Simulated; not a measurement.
# Structure relaxation of Ag3SBr

Method: DFT PBE, scalar-relativistic, plane waves, PAW. Cutoff 420 eV, Γ-centred k mesh, Gaussian smearing, no spin polarisation in the final step.

Ag3SBr was placed on the cubic perovskite structure type (Pm-3m, No. 221), with Br in place of Sr, S in place of Ti, Ag in place of O, at a guessed volume.

```xyz
5
Lattice="4.8642 0.0000 0.0000 0.0000 4.8642 0.0000 0.0000 0.0000 4.8642" Properties=species:S:1:pos:R:3 pbc="T T T"
Ag    0.0000    2.4321    2.4321
Ag    2.4321    0.0000    2.4321
Ag    2.4321    2.4321    0.0000
S     2.4321    2.4321    2.4321
Br    0.0000    0.0000    0.0000
```

Steps on the 6×6×6 mesh (5 atoms). 4 of 4 steps are shown, and the free energy counts from the last. Trial steps that were taken back and renewals of the plane-wave basis can be among the rows.

```tsv
step	ΔF (meV/atom)	V (Å³/atom)	P (GPa)
1	3.3	23.02	1.55
2	0.4	23.54	0.40
3	0.2	23.72	0.03
4	0.0	23.72	0.02
```

A final relaxation ran on a 6×6×6 mesh. The relaxed crystal, Pm-3m (No. 221):

```cif
data_structure
_symmetry_space_group_name_H-M 'Pm-3m'
_symmetry_Int_Tables_number 221
_cell_length_a 4.9135
_cell_length_b 4.9135
_cell_length_c 4.9135
_cell_angle_alpha 90.000
_cell_angle_beta 90.000
_cell_angle_gamma 90.000
_cell_volume 118.62
loop_
_atom_site_label
_atom_site_type_symbol
_atom_site_symmetry_multiplicity
_atom_site_Wyckoff_symbol
_atom_site_fract_x
_atom_site_fract_y
_atom_site_fract_z
_atom_site_occupancy
Ag1 Ag 3 c 0.00000 0.50000 0.50000 1
S1 S 1 b 0.50000 0.50000 0.50000 1
Br1 Br 1 a 0.00000 0.00000 0.00000 1
```

```yaml
Volume_per_atom: 23.72 Å³
Density: 6.10 g/cm³
Energy_over_the_elements: -0.100 eV/atom
Gap_on_the_6×6×6_mesh: 0.86 eV
```

Energies over the elements count from the elements' standard structures at the same level, with no empirical corrections.

The final run used a 6×6×6 mesh on its 5-atom cell and 0.02 eV smearing.

A structure relaxed within its symmetry needn't be a true minimum.

Cost: 2 runs of about 0.45 core-minutes in all, on Arm Neoverse V2 (shared hosts).